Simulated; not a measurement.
The calculation used an electronic-structure code, DFT PBE, scalar-relativistic, plane waves, PAW. Several structures of Mg2BeS5 were relaxed, and the powder pattern of one of them was computed from 10° to 70° in 2θ (λ = 1.5406 Å; lines under 1 % are left out).

Cu Kα1 powder pattern (kinematic, no thermal factors).
```json
{"2θ (°)": "29.90", "relative intensity": "51"}
{"2θ (°)": "30.20", "relative intensity": "5"}
{"2θ (°)": "31.68", "relative intensity": "45"}
{"2θ (°)": "36.58", "relative intensity": "100"}
{"2θ (°)": "41.19", "relative intensity": "12"}
{"2θ (°)": "44.12", "relative intensity": "3"}
{"2θ (°)": "47.94", "relative intensity": "23"}
{"2θ (°)": "48.34", "relative intensity": "3"}
{"2θ (°)": "49.16", "relative intensity": "47"}
{"2θ (°)": "52.70", "relative intensity": "32"}
{"2θ (°)": "55.51", "relative intensity": "3"}
{"2θ (°)": "58.61", "relative intensity": "3"}
{"2θ (°)": "60.37", "relative intensity": "4"}
{"2θ (°)": "61.78", "relative intensity": "5"}
{"2θ (°)": "62.11", "relative intensity": "5"}
{"2θ (°)": "62.81", "relative intensity": "21"}
{"2θ (°)": "66.17", "relative intensity": "1"}
{"2θ (°)": "68.99", "relative intensity": "5"}
```

Question: Which structure gives it?
A.

```
Mg Be S
1.0
     3.81746    0.00000    0.00000
    -1.90873    3.30602    0.00000
     0.00000    0.00000   12.48365
Mg Be S
2 1 5
Direct
  0.00000 0.00000 0.15026
  0.33333 0.66667 0.51687
  0.00000 0.00000 0.93001
  0.00000 0.00000 0.61503
  0.00000 0.00000 0.77744
  0.33333 0.66667 0.00328
  0.66667 0.33333 0.24059
  0.66667 0.33333 0.41153
```

B.

```
Mg Be S
1.0
    -2.45430    2.45430    5.64410
     2.45430   -2.45430    5.64410
     2.45430    2.45430   -5.64410
Mg Be S
2 1 5
Direct
  0.75000 0.25000 0.50000
  0.25000 0.75000 0.50000
  0.50000 0.50000 0.00000
  0.69596 0.69596 0.00000
  0.30404 0.30404 0.00000
  0.50000 0.00000 0.50000
  0.00000 0.50000 0.50000
  0.00000 0.00000 0.00000
```

C.

```
Mg Be S
1.0
     3.62334    0.00000    0.00000
    -0.02551    3.76226    0.00000
    -1.64706   -0.03526   10.90503
Mg Be S
2 1 5
Cartesian
  2.9969 3.6870 2.4373
  1.3922 3.5029 8.4655
  -0.4192 2.2050 10.8592
  3.0369 3.3344 0.0136
  -0.4045 1.5695 8.7033
  1.4235 3.0566 5.8116
  1.2049 1.7570 2.2334
  -0.6690 0.3778 5.0963
```

D.

```
Mg Be S
1.0
     0.00000   11.09292    2.53155
     2.49743    0.00000    2.53155
     2.49743   11.09292    0.00000
Mg Be S
2 1 5
Direct
  0.00989 0.78309 0.21691
  0.78309 0.00989 0.99011
  0.47146 0.47146 0.52854
  0.87870 0.87870 0.12130
  0.29499 0.49476 0.50524
  0.39253 0.39253 0.10748
  0.49476 0.29499 0.70501
  0.89253 0.89253 0.60747
```

Answer: B. Its strongest line, at 2θ = 36.58°, has d = λ/(2 sin θ) = 2.454 Å and is the (2 0 0) reflection of the conventional I4/mmm cell with a = 4.909 Å, c = 11.288 Å. The others have their strongest lines at 30.6° (A); 34.4° (C); 35.4° (D).

The cells needn't be stable.
